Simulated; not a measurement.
# Al₂Si: rattling a relaxed structure

Computed with DFT PBE, scalar-relativistic, plane waves, PAW. Cutoff 420 eV; k points 8×6×10 on the computed 6-atom cell (Γ-centred); Gaussian smearing, width 0.10 eV; no spin polarisation.

The cell below (6 atoms, Pnnm (No. 58)) is relaxed within its symmetry. It is a trial structure, and others of Al₂Si can lie lower.

```
CELL_PARAMETERS angstrom
4.80383 0.00000 0.00000
0.00000 6.32835 0.00000
0.00000 0.00000 3.95189
ATOMIC_POSITIONS crystal
Al 0.28964 0.86927 0.50000
Al 0.78964 0.63073 0.00000
Al 0.71036 0.13073 0.50000
Al 0.21036 0.36927 0.00000
Si 0.50000 0.50000 0.50000
Si 0.00000 0.00000 0.00000
```

For the test it was strained at random by about 1.5 %, the atoms were moved at random (σ = 0.10 Å), and all was relaxed without symmetry on a coarse k mesh with 0.1 eV smearing.

The k mesh leaves about 4 meV/atom of noise in metals.

Problem. Does it come back?

Solution. It doesn't return. The energy falls by 23 meV/atom on that mesh, the volume changes by -3.7 %, and the end has space group Pmn2_1 (No. 31) at a loose tolerance. Relaxed again on a k mesh of 10×8×6, the new structure lies 15 meV/atom below the first. Space group Pmn2_1 (No. 31), orthorhombic, a = 3.969 Å, b = 4.801 Å, c = 6.143 Å. Al on Wyckoff site a (2 atoms of the primitive cell) is coordinated by 3 Si at 2.56–2.60 Å, 1 Al at 2.64 Å, 2 Al at 2.94 Å and 1 Al at 3.18 Å; around Al on Wyckoff site a (2 atoms of the primitive cell) lie 3 Si at 2.54–2.58 Å, 1 Al at 2.64 Å, 2 Al at 2.94 Å and 1 Al at 3.18 Å; Si has 6 Al at 2.54–2.60 Å.

Space group Pmn2_1 (No. 31). a = 3.969 Å, b = 4.801 Å, c = 6.143 Å, α = 90.00°, β = 90.00°, γ = 90.00°
```
atom site symmetry x y z
  Al    2a m..  0.0000  0.1151  0.8834
  Al    2a m..  0.5000  0.4540  0.6496
  Si    2a m..  0.0000  0.2050  0.4664
```

Cost: 4 runs of about 6.6 core-minutes in all, on Arm Neoverse V2 (shared hosts).